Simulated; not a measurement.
## Levels of theory for CaZn2N2 (CaAl2Si2 type)

All numbers come from a plane-wave code. All values are calculated for a non-magnetic cell, which may be hypothetical.

The cell is CaZn2N2 (CaAl2Si2 type); cell and atoms were relaxed with r2SCAN. Ca is surrounded by 6 N at 2.53 Å; Zn is surrounded by 4 N at 2.07–2.25 Å; N is surrounded by 4 Zn at 2.07–2.25 Å and 3 Ca at 2.53 Å.

Space group P-3m1 (No. 164). a = 3.440 Å, b = 3.440 Å, c = 5.978 Å, α = 90.00°, β = 90.00°, γ = 120.00°
```csv
atom,site,symmetry,x,y,z
Ca,1a,-3m.,0.0000,0.0000,0.0000
Zn,2d,3m.,0.3333,0.6667,0.6383
N,2d,3m.,0.3333,0.6667,0.2613
```

Band edges at fixed r2SCAN geometry:

| level | k mesh | gap (eV) | kind | edges | least direct gap (eV) | rough cost |
| --- | --- | --- | --- | --- | --- | --- |
| LDA | 12×12×4 | 0.76 | direct | Γ | 0.76 | 8 core-seconds |
| PBE | 12×12×4 | 0.76 | direct | Γ | 0.76 | 11 core-seconds |
| r2SCAN | 12×12×4 | 1.13 | direct | Γ | 1.13 | 19 core-seconds |
| HSE06 | 6×6×4 | 1.89 | direct | Γ | 1.89 | 4 core-minutes |
| DDH-PBE0 | 6×6×4 | 1.64 | direct | Γ | 1.64 | 9 core-minutes |
| PBE0 | 6×6×4 | 2.56 | direct | Γ | 2.56 | 3 core-minutes |
| LC-ωPBE | 6×6×4 alone | 6.91 | direct | Γ | 6.91 | 2.1 core-minutes |

PBE: smearing of 0.02 eV; the others have fixed occupations.
Wave cutoffs: 420 eV, 500 eV (r2SCAN).
A mesh marked alone had no extra points solved.
Costs come from shared machines and give only the order; PBE's includes the band path. The runs had 4 threads of Intel(R) Xeon(R) Platinum 8375C CPU @ 2.90GHz (Ice Lake) (shared host).

HSE06 gives a direct gap of 1.89 eV at Γ. With r2SCAN, at Γ the top three valence levels group as 2+1 from the top, spread over 202 meV.

r2SCAN covers 33 % of the step from PBE to HSE06, while HSE06 needs about 11 times r2SCAN's cost (on a coarser mesh). All these functionals give a gap of the same kind, direct.

PBE (ground state on 9×9×4): ε∞: 7.84 along x and y, 8.06 along z. Born charges, averaged over directions: Ca +2.58, Zn +1.82, N -3.11 e.

On the PBEsol cell (a = 3.423 Å, c = 5.944 Å), with PBEsol: All optical modes at Γ are real, from 152 to 450 cm⁻¹ without the longitudinal term; this says nothing of other wave vectors. With the long-range field the highest mode reaches 556 cm⁻¹. By the program's warning the force constants, and with them frequencies and ε⁰, aren't converged on this mesh. The electronic dielectric tensor ε∞ is 7.81 along x and y, 8.12 along z. With the ions relaxed, ε⁰ is 17.0 along x and y, 36.6 along z. Born charges, averaged over directions: Ca +2.57, Zn +1.80, N -3.09 e.

The meshes of the hybrids are coarse, so their gaps aren't converged to the digits shown.

The splittings at Γ are without spin-orbit coupling, which regroups them where it is of like size or larger.
